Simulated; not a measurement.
Tubes are rolled from the relaxed ZnO monolayer (P-6m2, bond 1.89 Å, gap on the mesh 1.66 eV), with Zn inside where it is buckled; atoms and period are relaxed, and energies count from the flat sheet.

These are results of an electronic-structure code, DFT PBE, scalar-relativistic, plane waves, PAW, not measurements.

Cutoff 420 eV, Gaussian smearing of 0.05 eV, energies at zero smearing, symmetry of each start kept, no spin polarisation.

```json
{"start": "(4,0)", "atoms": "16", "k mesh": "1×1×8", "excess energy (meV/atom)": "118.8", "period (Å)": "5.525", "mean diameter (Å)": "4.44", "gap on the mesh (eV)": "1.78", "highest filled level or Fermi level under vacuum (eV)": "5.80"}
{"start": "(5,5)", "atoms": "20", "k mesh": "1×1×14", "excess energy (meV/atom)": "23.3", "period (Å)": "3.284", "mean diameter (Å)": "9.08", "gap on the mesh (eV)": "1.64", "highest filled level or Fermi level under vacuum (eV)": "5.51"}
```

Cost: 2 runs of about 10 core-minutes in all, on Intel Xeon 6975P-C (Granite Rapids) (shared hosts).